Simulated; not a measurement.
This log comes from an electronic-structure code, run on Ba3MgF8 on the sites of the fluorite structure (relaxed group Cmmm). Cell and atoms come from a relaxation with PBEsol.

The cell:
```xyz
12
Lattice="4.0302 -5.8650 0.0000 4.0302 5.8650 0.0000 0.0000 0.0000 4.3057" Properties=species:S:1:pos:R:3 pbc="T T T"
Mg    0.0000    0.0000    0.0000
F     4.0302    1.4020    2.1529
F     4.0302    4.5599    2.1529
Ba    2.0151   -2.9325    2.1529
F     6.3633   -1.3388    0.0000
F     6.3633    1.3388    0.0000
Ba    2.0151    2.9325    2.1529
F     1.6970   -1.3388    0.0000
F     1.6970    1.3388    0.0000
Ba    4.0302    0.0000    0.0000
F     4.0302   -4.5599    2.1529
F     4.0302   -1.4020    2.1529
```

Output, abridged:
```
Crystal: 12 atoms, lattice volume = 203.548 Å³
Basis set: ecut = 420 eV, 3969 PW (Γ)
Bands: 60, of which v1, the nominal top of the filled ones, is band 48 counted from 1 (47 counted from 0)
Symmetry: 8 space group operations
k-points: 36 of 64 (irreducible under 1 space group operation, time reversal used)
SCF 1 converged in 10 iterations: F = -25925.061332 eV  dr2 = 6.61e-11
SCF 1 converged in 5 iterations: F = -25924.825091 eV  dr2 = 6.89e-8
SCF converged after 10 iterations
Free energy (F): -25925.061332 eV
Fermi energy:    4.378429 eV
--- Band table (eV; the first three rows and the last of 36) ---
  k-point 0: bands = […, 3.2688, 3.4684, 3.7979, 3.9193, 3.9906, 4.3358, 9.6126, 10.9377, 12.1907, 12.3756, …]
  k-point 1: bands = […, 3.2470, 3.6516, 3.7383, 3.9496, 3.9605, 4.3575, 10.3795, 11.0636, 11.3499, 11.7586, …]
  k-point 2: bands = […, 3.2452, 3.6819, 3.7623, 3.9019, 3.9694, 4.3784, 10.5149, 11.1685, 11.5156, 11.8436, …]
  k-point 35: bands = […, 3.4334, 3.5713, 3.6176, 3.7699, 3.9571, 4.1678, 9.9173, 11.2727, 11.9449, 12.4180, …]
--- Phonons (Γ-DFPT): 18 representative perturbations + reference ---
  Γ frequencies (cm⁻¹): -198.64 -78.63 -25.02 0.00 0.00 0.00 59.84 62.79 73.51 84.20 107.90 132.48 143.27 155.56 162.72 163.59 183.03 191.13 215.95 219.83 234.06 239.11 241.89 246.10 247.34 249.63 265.85 268.93 269.67 270.07 274.41 288.38 313.27 318.82 320.13 351.71
  ε∞ (high-frequency dielectric tensor):
        2.439570     0.000000     0.000000
        0.000000     2.415419     0.000000
        0.000000     0.000000     2.398129
  Born effective charges Z* (e; rows j = field, columns β = displacement):
    site 0:
         2.31806    0.00000    0.00000
         0.00000    2.33980    0.00000
         0.00000    0.00000    2.17532
    site 1:
        -1.32428    0.00000    0.00000
         0.00000   -1.34572    0.00000
         0.00000    0.00000   -1.37568
    site 2:
        -1.43108    0.00000    0.00000
         0.00000   -1.28930    0.00000
         0.00000    0.00000   -1.05472
    site 3:
         2.74923   -0.07861    0.00000
        -0.06396    2.67239    0.00000
         0.00000    0.00000    2.40636
    site 4:
        -1.23212    0.02155    0.00000
         0.03676   -1.22465    0.00000
         0.00000    0.00000   -1.24565
    site 5:
        -1.23212   -0.02155    0.00000
        -0.03676   -1.22465    0.00000
         0.00000    0.00000   -1.24565
    site 6:
         2.74923    0.07861    0.00000
         0.06396    2.67239    0.00000
         0.00000    0.00000    2.40636
    site 7:
        -1.23212   -0.02155    0.00000
        -0.03676   -1.22465    0.00000
         0.00000    0.00000   -1.24565
    site 8:
        -1.23212    0.02155    0.00000
         0.03676   -1.22465    0.00000
         0.00000    0.00000   -1.24565
    site 9:
         2.62267    0.00000    0.00000
         0.00000    2.48408    0.00000
         0.00000    0.00000    2.85536
    site 10:
        -1.43108    0.00000    0.00000
         0.00000   -1.28930    0.00000
         0.00000    0.00000   -1.05472
    site 11:
        -1.32428    0.00000    0.00000
         0.00000   -1.34572    0.00000
         0.00000    0.00000   -1.37568
  ε∞ is read to err by 8.7e-3, Z* by 1.3e-2 e
  optical modes at Γ without the LO–TO term, one row a degenerate level:
      ω (cm⁻¹)  modes    IR ((D/Å)²/amu)
       -198.64      1             8.0585
        -78.63      1             0.0000
        -25.02      1             0.7197
         59.84      1             0.0444
         62.79      1             0.0000
         73.51      1             0.0286
         84.20      1             0.0001
        107.90      1             0.3231
        132.48      1             5.4202
        143.27      1             8.8937
        155.56      1             0.0000
        162.72      1             7.0507
        163.59      1            12.8992
        183.03      1             0.0551
        191.13      1             0.0000
        215.95      1             4.0840
        219.83      1             0.0000
        234.06      1             6.4364
        239.11      1             0.0000
        241.89      1             0.0000
        246.10      1             0.0000
        247.34      1             5.4449
        249.63      1             0.0230
        265.85      1             0.0000
        268.93      1             0.0000
        269.67      1             4.6918
        270.07      1             0.0000
        274.41      1             2.1972
        288.38      1             2.6984
        313.27      1             3.3420
        318.82      1             0.0000
        320.13      1             0.0000
        351.71      1             0.0000
  optical modes at Γ + LO–TO along q̂ = [1.0000, 0.0000, 0.0000]:
      ω (cm⁻¹)  modes    IR ((D/Å)²/amu)
       -198.64      1             8.0585
        -78.63      1             0.0000
        -25.02      1             0.7197
         60.20      1             0.0023
         62.79      1             0.0000
         73.51      1             0.0286
         84.20      1             0.0001
        109.02      1             0.0098
        132.48      1             5.4202
        143.27      1             8.8937
        155.56      1             0.0000
        162.72      1             7.0507
        183.03      1             0.0551
        191.13      1             0.0000
        199.06      1             0.3248
        219.83      1             0.0000
        234.06      1             6.4364
        239.11      1             0.0000
        241.89      1             0.0000
        245.00      1             0.7701
        246.10      1             0.0000
        247.34      1             5.4449
        249.92      1             0.0471
        265.85      1             0.0000
        268.93      1             0.0000
        270.07      1             0.0000
        274.41      1             2.1972
        288.38      1             2.6984
        298.30      1             0.8562
        318.82      1             0.0000
        320.13      1             0.0000
        351.71      1             0.0000
        405.36      1            23.3971
  optical modes at Γ + LO–TO along q̂ = [0.0000, 1.0000, 0.0000]:
      ω (cm⁻¹)  modes    IR ((D/Å)²/amu)
       -198.64      1             8.0585
        -78.63      1             0.0000
          7.64      1             0.0338
         59.84      1             0.0444
         62.79      1             0.0000
         73.51      1             0.0286
         84.20      1             0.0000
        107.90      1             0.3231
        132.48      1             5.4202
        153.71      1             0.0295
        155.56      1             0.0000
        163.59      1            12.8992
        182.91      1             0.0019
        191.13      1             0.0000
        215.95      1             4.0840
        217.04      1             0.8850
        219.83      1             0.0000
        234.06      1             6.4364
        239.11      1             0.0000
        241.89      1             0.0000
        246.10      1             0.0000
        249.63      1             0.0230
        265.85      1             0.0000
        267.91      1             0.2286
        268.93      1             0.0000
        269.67      1             4.6918
        270.07      1             0.0000
        288.38      1             2.6984
        313.27      1             3.3420
        318.82      1             0.0000
        320.13      1             0.0000
        351.71      1             0.0000
        382.11      1            23.1825
  optical modes at Γ + LO–TO along q̂ = [0.0000, 0.0000, 1.0000]:
      ω (cm⁻¹)  modes    IR ((D/Å)²/amu)
       -149.88      1             1.6044
        -78.63      1             0.0000
        -25.02      1             0.7197
         59.84      1             0.0444
         62.79      1             0.0000
         73.81      1             0.0034
         84.20      1             0.0001
        107.90      1             0.3231
        143.27      1             8.8937
        155.56      1             0.0000
        162.72      1             7.0507
        163.59      1            12.8992
        174.01      1             1.1181
        183.03      1             0.0551
        191.13      1             0.0000
        215.95      1             4.0840
        219.83      1             0.0000
        239.11      1             0.0000
        241.89      1             0.0000
        246.10      1             0.0000
        247.34      1             5.4449
        249.63      1             0.0230
        265.85      1             0.0000
        268.93      1             0.0000
        269.67      1             4.6918
        270.07      1             0.0000
        271.27      1             1.0476
        274.41      1             2.1972
        313.27      1             3.3420
        318.82      1             0.0000
        320.13      1             0.0000
        351.71      1             0.0000
        365.41      1            18.8685
```

Question: Reconstruct the input.

Answer:
```yaml
crystal:
  # lattice and atoms as above
kpoints:
  mp_grid: { grid: [4, 4, 4] }
hamiltonian:
  xc: pbesol
scf:
  occupations: { method: fixed }
phonons:
  method: dfpt
  dielectric: true
  qpoints: [[0, 0, 0]]
  rigid_motions: translations
```
There is no exchange loop, so no exact exchange. Frequencies at Γ with ε∞ and Born charges come from phonons by dfpt with dielectric on. The lines shown narrow the functional down without fixing it; this is the one that was run. Not every key shows in the log; this is the file that was used, less any keys that only write grids.

It took 88 s on 1 × NVIDIA H100 80GB HBM3 with 2 threads of AMD EPYC 7R13 Processor (Zen 3) (shared host), load about 2.1 per core; peak host memory 3.4 GiB.

(Calculated; spin-unpolarised; the phase may be known or hypothetical.)

Spin-orbit coupling is left out.

For a response run the program warns that the ground state's bands aren't all converged, so ε∞ carries an extra error.
